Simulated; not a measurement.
Input and command of a calculation (plane waves; scalar-relativistic PAW potentials unless the input names others):

```yaml
crystal:
  lattice:
    - [3.0410679142, 0.0, 0.0]
    - [-1.5205339571, 2.6336420684, 0.0]
    - [0.0, 0.0, 45.8841649841]
  atoms:
    - { symbol: Re, position: [0.0, 0.0, 0.4320870096] }
    - { symbol: S, position: [0.3333333333, 0.6666666667, 0.4681578323] }
    - { symbol: S, position: [0.6666666667, 0.3333333333, 0.3960052537] }
    - { symbol: Re, position: [0.6666666667, 0.3333333333, 0.5678195052] }
    - { symbol: S, position: [0.3333333333, 0.6666666667, 0.6040335556] }
    - { symbol: S, position: [0.0, 0.0, 0.5318968436] }
  periodic: [true, true, false]
basis:
  ecutwfc: 420
kpoints:
  mp_grid: { grid: [18, 18, 1] }
hamiltonian:
  xc: pbe
  dispersion: d3bj
  hubbard: { sites: [{ species: Re, l: d, u_eff: -5.0 }] }
scf:
  occupations: { method: gaussian, width: 0.1 }
  max_iter: 80
output:
  forces: true
  eigenvalues: true
  stress: true
```

```bash
dft run input.yaml --threads 2 --pin off --max-ram 5120MiB --backend cpu --events-out ev --progress --plain --runs-dir out
```

Abridged log:
```
Re: projections on atomic orbitals take those of the free atom [Kr 4d10 4f14] 5s2 5p6 5d5 6s2, of charge +0.00 (hamiltonian.pseudopotentials.projection_atoms); the dataset's partial waves leave at most 7.1e-5 of an orbital's norm unspanned inside its sphere
S: projections on atomic orbitals take those of the free atom [Ne] 3s2 3p4, of charge +0.00 (hamiltonian.pseudopotentials.projection_atoms); the dataset's partial waves leave at most 1.6e-7 of an orbital's norm unspanned inside its sphere
Pseudopotentials: kind: paw
Pseudopotential: Re, paw, valence charge 15, recommended cutoff 420 eV (normal)
Pseudopotential: S, paw, valence charge 6, recommended cutoff 420 eV (normal)
Functional definition: PBE
Crystal: 6 atoms, lattice volume = 367.490 Å³
Basis set: ecut = 420 eV, 7113 PW (Γ), exchange–correlation on 48×48×640 points (8 copies of the dense FFT grid, shifted against one another)
Bands: 33, of which v1, the nominal top of the filled ones, is band 27 counted from 1 (26 counted from 0)
Symmetry: 6 space group operations
Space group: P3m1 (ITA 156), of the structure as read, at distance tolerance 7.2e-5 Å
k-points: 37 of 324 (time reversal used)
Initial density: superposition of atomic densities (neutral atoms: chi_scale 0, normalization atom)
Initial wavefunctions: pseudopotential atomic-orbital guess
Functional: x = pbe(κ = 0.804, μ = 0.21951497), c = pbe(β = 0.06672455)
SCF iter   1: F=—  HF=-25360.888897 eV  |F-HF|=—  |Δ(HF+E_count)|=         —  Δρ=2.39e-2  dr2=2.17e0  ethr=3.10e-3  ⟨swp⟩=15.7  Hψ=9744  notcnv=0
SCF iter   2: F=—  HF=-25359.854126 eV  |F-HF|=—  |Δ(HF+E_count)|=    1.03e0  Δρ=1.09e-2  dr2=4.80e-1  ethr=3.10e-3  ⟨swp⟩=3.4  Hψ=2771  notcnv=0  defer=39
SCF iter   3: F=—  HF=-25359.771220 eV  |F-HF|=—  |Δ(HF+E_count)|=   8.29e-2  Δρ=3.21e-3  dr2=1.53e-2  ethr=8.89e-4  ⟨swp⟩=3.8  Hψ=2876  notcnv=0  defer=39
SCF iter   4: F=—  HF=-25359.760871 eV  |F-HF|=—  |Δ(HF+E_count)|=   1.03e-2  Δρ=2.04e-3  dr2=1.67e-2  ethr=2.83e-5  ⟨swp⟩=3.6  Hψ=2819  notcnv=0  defer=39
SCF iter   5: F=—  HF=-25359.760041 eV  |F-HF|=—  |Δ(HF+E_count)|=   8.30e-4  Δρ=9.23e-4  dr2=3.94e-3  ethr=2.83e-5  ⟨swp⟩=1.5  Hψ=1297  notcnv=0  defer=39
SCF iter   6: F=—  HF=-25359.760123 eV  |F-HF|=—  |Δ(HF+E_count)|=   8.21e-5  Δρ=3.02e-4  dr2=2.29e-4  ethr=7.30e-6  ⟨swp⟩=3.3  Hψ=2515  notcnv=0  defer=39
SCF iter   7: F=—  HF=-25359.760117 eV  |F-HF|=—  |Δ(HF+E_count)|=   5.28e-6  Δρ=1.12e-4  dr2=5.59e-5  ethr=4.24e-7  ⟨swp⟩=2.9  Hψ=2210  notcnv=0  defer=39
SCF iter   8: F=—  HF=-25359.760261 eV  |F-HF|=—  |Δ(HF+E_count)|=   1.44e-4  Δρ=3.27e-5  dr2=3.92e-6  ethr=1.03e-7  ⟨swp⟩=3.1  Hψ=2530  notcnv=0  defer=39
SCF iter   9: F=—  HF=-25359.760270 eV  |F-HF|=—  |Δ(HF+E_count)|=   9.08e-6  Δρ=1.32e-5  dr2=2.31e-6  ethr=7.27e-9  ⟨swp⟩=2.6  Hψ=2119  notcnv=0  defer=39
SCF iter  10: F=-25359.760272 eV  HF=-25359.760271 eV  |F-HF|=3.00e-7  |Δ(HF+E_count)|=   9.11e-7  Δρ=4.91e-6  dr2=6.42e-8  ethr=1.85e-10  ⟨swp⟩=16.4  Hψ=9373  notcnv=0
SCF 1 converged in 10 iterations: F = -25359.760272 eV  dr2 = 6.42e-8
SCF converged after 10 iterations
Free energy (F): -25359.760272 eV
Harris-Foulkes:  -25359.760271 eV  (|F-HF|=3.00e-7)
Internal energy: -25359.736408 eV  (E = F + TS)
E sigma→0 (E₀):  -25359.748340 eV
Entropy (-TS):   -0.023863 eV (-3.977 meV/atom)
Fermi energy:    -4.790951 eV
  E_disp       = -2.227081  (pairwise vdW)
--- Forces (eV/Å), atoms counted from 1 ---
  atom   1  Re     0.00000000     0.00000000    -0.00974267
  atom   2  S      0.00000000     0.00000000     0.02219522
  atom   3  S      0.00000000     0.00000000    -0.03180253
  atom   4  Re     0.00000000     0.00000000     0.02367236
  atom   5  S      0.00000000     0.00000000     0.02751058
  atom   6  S      0.00000000     0.00000000    -0.03182676
--- 2D stress c σ (N/m, compression-positive) ---
        2.842667       0.000000       0.000000
        0.000000       2.842667       0.000000
        0.000000       0.000000       0.000000
  P = ½ c Tr σ = 2.8427 N/m
  the weakly bound empty levels are not read free of the cell's end (hubbard_term)
Occupation matrices written to <dir>
```

Problem. What is wrong with this input?

Solution. The fault is an enormous or negative U (hamiltonian.hubbard: not typed → {"sites": [{"species": "Re", "l": "d", "u_eff": -5.0}]}, the first being the value of the sound run). Setting it back cures it. The run converged all the same, with an energy at zero smearing 2.0 eV/atom below the reference's (the Hamiltonian itself differs), largest force 0.032 eV/Å, no gap on the mesh, so convergence alone doesn't show that an input is right. A reference run on usual settings, whose relaxation ended at this geometry, converged, and the end of its own relaxation has largest force 0.001 eV/Å, no gap on the mesh.

It took 25 s on 2 threads of Arm Neoverse V2, with other jobs on the host, peak memory 0.92 GiB.